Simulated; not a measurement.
PbSnO3 in the cubic perovskite structure at its r2SCAN geometry, run at 4 levels of theory. These are computed values for a non-magnetic cell that may be hypothetical; none is a measurement.

The LDA input:
```yaml
crystal:
  lattice:
    - [4.0755598193, 0.0, 0.0]
    - [0.0, 4.0755598193, 0.0]
    - [0.0, 0.0, 4.0755598193]
  atoms:
    - { symbol: Pb, position: [0.0, 0.0, 0.0] }
    - { symbol: Sn, position: [0.5, 0.5, 0.5] }
    - { symbol: O, position: [0.5, 0.5, 0.0] }
    - { symbol: O, position: [0.5, 0.0, 0.5] }
    - { symbol: O, position: [0.0, 0.5, 0.5] }
kpoints:
  mp_grid: { grid: [6, 6, 6] }
  band_path:
    path:
      - [0.0, 0.0, 0.0]
      - [0.0, 0.5, 0.0]
      - [0.5, 0.5, 0.0]
      - [0.5, 0.5, 0.5]
      - [0.0, 0.5, 0.5]
    npoints: 1
hamiltonian:
  xc: lda
scf:
  occupations: { method: fixed }
  n_extra_bands: 5
output:
  forces: true
  stress: true
  eigenvalues: true
  write_density: true
  write_potential: true
  elf: true
  volumetric_format: npy
```

Main results, then, where recorded, the levels near the gap in eV from the Fermi energy (columns number the bands from 0), one row a point of the path (Γ, X, M, R, M):
```
Crystal: 5 atoms, lattice volume = 67.696 Å³
Symmetry: 48 space group operations
Space group: Pm-3m (ITA 221)
```
```
Basis set: ecut = 420 eV, 1357 PW (Γ)
k-points: 20 of 216
SCF converged after 7 iterations
Free energy (F): -19147.091258 eV
Fermi energy:    9.746981 eV
--- Stress (GPa, compression-positive) ---
       -5.032026       0.000000       0.000000
        0.000000      -5.032026       0.000000
        0.000000       0.000000      -5.032026
  P = ⅓ Tr σ = -5.0320 GPa (-50.320 kbar)
```
```tsv
band_18	band_19	band_20	band_21	band_22	band_23	band_24	band_25
-1.377	-1.377	-1.096	-1.096	-1.096	1.277	6.913	6.913
-1.817	-1.333	-0.973	-0.973	-0.263	2.679	5.369	5.821
-1.314	-1.314	-0.741	-0.683	0.000	4.626	4.742	4.742
-0.726	-0.726	-0.032	-0.032	-0.032	6.217	6.217	6.217
-1.314	-1.314	-0.741	-0.683	0.000	4.626	4.742	4.742
```

The LDA gap is indirect, 1.28 eV (M to Γ), below the direct gap of 2.37 eV at Γ.

Task: Another run on the same cell gave
```
Basis set: ecut = 420 eV, 1357 PW (Γ)
k-points: 20 of 216
SCF converged after 8 iterations
Free energy (F): -19672.566927 eV
Fermi energy:    10.099517 eV
--- Stress (GPa, compression-positive) ---
        5.470471       0.000000       0.000000
        0.000000       5.470471       0.000000
        0.000000       0.000000       5.470471
  P = ⅓ Tr σ = 5.4705 GPa (54.705 kbar)
```
```tsv
band_36	band_37	band_38	band_39	band_40	band_41	band_42	band_43	band_44	band_45	band_46	band_47	band_48	band_49	band_50	band_51
-1.277	-1.277	-1.277	-1.277	-1.082	-1.082	-1.082	-1.082	-1.066	-1.066	1.493	1.493	5.327	5.327	7.766	7.766
-1.713	-1.713	-1.301	-1.301	-0.969	-0.969	-0.936	-0.936	-0.199	-0.199	2.479	2.479	5.205	5.205	5.755	5.755
-1.296	-1.296	-1.286	-1.286	-0.722	-0.722	-0.610	-0.610	0.000	0.000	3.568	3.568	5.284	5.284	5.424	5.424
-0.706	-0.706	-0.706	-0.706	-0.044	-0.044	-0.025	-0.025	-0.025	-0.025	5.045	5.045	6.869	6.869	6.869	6.869
-1.296	-1.296	-1.286	-1.286	-0.722	-0.722	-0.610	-0.610	0.000	0.000	3.568	3.568	5.284	5.284	5.424	5.424
```
Which level of theory and mesh gave it?

Result: It is PBE+SOC, on 6×6×6; the blocks that differ from the first input, but for the band path:
```yaml
hamiltonian:
  xc: pbe
scf:
  occupations: { method: fixed }
  n_extra_bands: 10
magnetization:
  noncollinear: true
  spin_orbit: true
```
With PBE+SOC the valence top lies at M and the conduction bottom at Γ, 1.49 eV higher; the smallest vertical gap, at Γ, is 2.56 eV. At this geometry PBE+SOC finds +5.47 GPa, compression counted positive: its own equilibrium volume is larger.

r2SCAN. Against the first input these blocks differ (the band path and keys that only write files left aside):
```yaml
hamiltonian:
  xc: r2scan
```

```
Basis set: ecut = 500 eV, 1743 PW (Γ)
k-points: 20 of 216
SCF converged after 7 iterations
Free energy (F): -19665.156711 eV
Fermi energy:    9.783900 eV
--- Stress (GPa, compression-positive) ---
        0.007928       0.000000       0.000000
        0.000000       0.007928       0.000000
        0.000000       0.000000       0.007928
  P = ⅓ Tr σ = 0.0079 GPa (0.079 kbar)
```
```tsv
band_18	band_19	band_20	band_21	band_22	band_23	band_24	band_25
-1.333	-1.333	-1.112	-1.112	-1.112	2.218	7.620	7.620
-1.792	-1.335	-0.973	-0.973	-0.180	3.321	6.313	6.511
-1.328	-1.328	-0.682	-0.624	0.000	5.337	5.355	5.355
-0.666	-0.666	-0.031	-0.031	-0.031	6.884	6.884	6.884
-1.328	-1.328	-0.682	-0.624	0.000	5.337	5.355	5.355
```

r2SCAN gives an indirect gap of 2.22 eV, from M to Γ; the least direct gap is 3.33 eV at Γ. The mean stress is close to zero (0.01 GPa).

HSE06. Against the first input these blocks differ (the band path and keys that only write files left aside):
```yaml
kpoints:
  mp_grid: { grid: [4, 4, 4] }
hamiltonian:
  xc: hse06
```

```
Basis set: ecut = 420 eV, 1357 PW (Γ)
k-points: 10 of 64
Exchange kernel: α = 0.2500, screened, ω = 0.2079 Å⁻¹, Wigner–Seitz truncation, v(0) = 1036.4250 eV·Å³, q-mesh 4×4×4
hybrid outer 1: dexx = +2.141e-2 eV, tail = 8.93e-5 eV
hybrid outer 2: dexx = +1.319e-6 eV, tail = 5.10e-8 eV, Δε = 3.69e-3 eV
hybrid SCF converged: 2 outer / 10 inner (+3 warm-up)
Free energy (F): -19639.078584 eV
Fermi energy:    9.048327 eV
--- Stress (GPa, compression-positive) ---
       -0.733653       0.000000       0.000000
        0.000000      -0.733653       0.000000
        0.000000       0.000000      -0.733653
  P = ⅓ Tr σ = -0.7337 GPa (-7.337 kbar)
```
```tsv
band_18	band_19	band_20	band_21	band_22	band_23	band_24	band_25
-1.361	-1.361	-1.207	-1.207	-1.207	3.140	8.710	8.710
-1.925	-1.451	-1.025	-1.025	0.000	4.147	7.435	7.496
-1.447	-1.447	-0.579	-0.455	-0.025	6.239	6.285	6.285
-0.564	-0.564	-0.056	-0.056	-0.056	7.943	7.943	7.943
-1.447	-1.447	-0.579	-0.455	-0.025	6.239	6.285	6.285
```

The HSE06 gap is indirect, 3.14 eV (X to Γ), below the direct gap of 4.15 eV at X. At this geometry HSE06 finds -0.7 GPa, compression counted positive: its own equilibrium volume is smaller. (The program warns that its thresholds are loose for a hybrid's stress.)

The hybrids run on coarser meshes, which limits their stresses and small splittings of levels.

Totals of different functionals, or with and without spin-orbit coupling, can't be compared.

Only the levels marked +SOC include spin-orbit coupling.

The meshes of the hybrids are coarse, so their gaps aren't converged to the digits shown.

Run times: 7 timed runs behind this (inputs of 5 atoms) took 2.5 to 78 s of wall time each (median 14 s), on 2 threads of AMD EPYC 7R13 (Zen 3), plus one NVIDIA H100 GPU for 2 of the runs. Among them: LDA single point, 2.5 s on 2 threads; PBE band structure, 3 s on 2 threads; r2SCAN single point, 5.4 s on 2 threads; PBE relaxation, 14 s on 2 threads; r2SCAN relaxation, 17 s on 2 threads; HSE06 single point, 78 s on one NVIDIA H100 GPU, with 2 threads. Each time covers all that its run computed. The hosts were shared with other jobs. The program was a development build.
